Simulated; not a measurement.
A trial form of SrPd₂

Computed with DFT PBE, scalar-relativistic, plane waves, PAW. Cutoff 420 eV, Gaussian smearing, Γ-centred meshes. Cell and atoms relax first on a coarse mesh and then on a finer one. In between, the cell is made exact in the group found at 0.06 Å. In metals the finer mesh still leaves noise of several meV/atom or more. The steps can't lower the symmetry of their start. No spin polarisation in the relaxation; trial moments died out in a coarse test.

The guess for SrPd₂ is a distorted database cell: SrPd2 type (Fd-3m) distorted into a subgroup (F-43m, No. 216) (largest shift (Å) 0.16).

```xyz
6
Lattice="0.0000 3.9130 3.9130 3.9130 0.0000 3.9130 3.9130 3.9130 0.0000" Properties=species:S:1:pos:R:3 pbc="T T T"
Sr    0.0000    0.0000    0.0000
Sr    5.8695    5.8695    5.8695
Pd    4.7989    3.0271    4.7989
Pd    4.7989    4.7989    3.0271
Pd    3.0271    3.0271    3.0271
Pd    3.0271    4.7989    4.7989
```

The zero of energy is the elements' standard structures at the same level; no fitted shifts are applied.

Q: Describe the relaxed structure.

A: The symmetry goes from F-43m (No. 216) to Fd-3m (No. 227). The end has the cubic Laves (C15) type. The volume per atom grows by 4.1 %, from 20.0 to 20.8 Å³. The shortest distance goes from 2.51 Å (Pd–Pd) to 2.80 Å (Pd–Pd). The energy falls by about 0.20 eV/atom (the start's value is from the coarse mesh). The end is written in a standard setting, so origin, axes and order of atoms can differ from the start's. Conventional cell: a = 7.931 Å. Around Sr lie 12 Pd at 3.29 Å and 4 Sr at 3.43 Å; Pd has 6 Pd at 2.80 Å and 6 Sr at 3.29 Å.

```cif
data_structure
_symmetry_space_group_name_H-M 'Fd-3m:1'
_symmetry_Int_Tables_number 227
_cell_length_a 7.9307
_cell_length_b 7.9307
_cell_length_c 7.9307
_cell_angle_alpha 90.000
_cell_angle_beta 90.000
_cell_angle_gamma 90.000
_cell_volume 498.81
loop_
_atom_site_label
_atom_site_type_symbol
_atom_site_symmetry_multiplicity
_atom_site_Wyckoff_symbol
_atom_site_fract_x
_atom_site_fract_y
_atom_site_fract_z
_atom_site_occupancy
Sr1 Sr 8 a 0.25000 0.25000 0.25000 1
Pd1 Pd 16 d 0.37500 0.62500 0.37500 1
```

Q: How does it come out in energy, and is it a metal?

A:

| Property | Result |
| --- | --- |
| Energy over the elements | −0.64 eV/atom |
| Gap on the 8×8×8 mesh of the 6-atom cell | 0 eV (a metal) |

A negative formation energy is needed for stability but isn't enough: competing phases decide.

The last run used Gaussian smearing of 0.10 eV. A structure relaxed within its symmetry needn't be a true minimum. In all, the 3 runs took 2.3 min on 1 thread of Intel(R) Xeon(R) Processor @ 2.50GHz (Skylake/Cascade Lake) (shared host).
